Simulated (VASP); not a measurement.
Wanted: the native input for a VASP 6.6.1 run.

```
Task                   : relaxation of the atoms
Functional             : PBE
Potentials or basis    : VASP PAW PBE potentials, release 64 (Zn)
Cutoff                 : 520 eV
k mesh                 : 20 × 20 × 3
Occupations            : methfessel-paxton, width 0.1 eV
Spin                   : no spin polarisation
Dipole correction      : no
Further INCAR settings : ALGO = Normal; EDIFF = 1e-06; IBRION = 2; EDIFFG = -0.01; NSW = 90
```

The structure of Zn (an interface model) lies in POSCAR:

```
Zn
1.0
    2.6859310000      0.0000000000      0.0000000000
   -1.3429655000      2.3260845200      0.0000000000
    0.0000000000      0.0000000000     29.5247377300
Zn
12
Direct
    0.0000000000      0.0000000000      0.0000000000
    0.3333330000      0.6666670000      0.0833333300
    0.0000000000      0.0000000000      0.1666666700
    0.3333330000      0.6666670000      0.2500000000
    0.6666670000      0.3333330000      0.3333333300
    0.0000000000      0.0000000000      0.4166666700
    0.6666670000      0.3333330000      0.5000000000
    0.0000000000      0.0000000000      0.5833333300
    0.3333330000      0.6666670000      0.6666666700
    0.6666670000      0.3333330000      0.7500000000
    0.3333330000      0.6666670000      0.8333333300
    0.6666670000      0.3333330000      0.9166666700
```

The cell was built by a generator and needn't be a form met in nature.

One way to write it, as run:

INCAR

```
ALGO = Normal
EDIFF = 1E-6
EDIFFG = -0.01
ENCUT = 520
GGA = PE
IBRION = 2
ISIF = 2
ISMEAR = 1
KPAR = 4
LASPH = True
LCHARG = False
LREAL = False
LWAVE = False
NELM = 120
NSW = 90
PREC = Accurate
SIGMA = 0.1
```

KPOINTS

```
k-points
0
Gamma
  20 20 3
```

Potentials or basis: VASP PAW PBE potentials, release 64 (Zn).

Command:

```sh
$ cat potpaw_PBE.64/Zn/POTCAR > POTCAR
$ mpirun -np 4 vasp_std > vasp.out
```

Results of the run:

```yaml
Energy_gained_by_relaxing: 0.1 meV/atom
Ionic_steps: 4
Pressure_after_relaxing: -0.5 GPa
Largest_force_after_relaxing: 0.008 eV/Å
Band_gap_on_the_k_mesh: none (metal or under the smearing width)
```

Wall time 19 min on 4 MPI ranks on Intel(R) Xeon(R) Platinum 8488C (Sapphire Rapids), with other jobs on the host, peak memory 1.2 GiB a rank.
